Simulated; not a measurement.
# Relaxing silicon (dhcp)

Method: DFT, PBE, plane waves (420 eV) with PAW, scalar-relativistic.

k-point mesh 13×13×4, Fermi-Dirac smearing 0.1 eV, no spin polarisation. Cell and atoms relax.

Starting structure:

```
CELL_PARAMETERS angstrom
2.76918 0.00000 0.00000
-1.38459 2.39818 0.00000
0.00000 0.00000 9.04413
ATOMIC_POSITIONS crystal
Si 0.00000 0.00000 0.00000
Si 0.00000 0.00000 0.50000
Si 0.33333 0.66667 0.25000
Si 0.66667 0.33333 0.75000
```

**Question.** What cell does the relaxation end in?

**Answer.** P6_3/mmc with a = 2.719 Å, c = 9.020 Å (c/a = 3.317); 14.44 Å³ per atom against 15.02 at the start (-3.9 %).

**Question.** How much energy does the relaxation gain?

**Answer.** 6.6 meV per atom.

Time and hardware: the PBE relaxation behind this (4 atoms in its input) took 25 s of wall time on one thread (processor not recorded). The program was a development build.
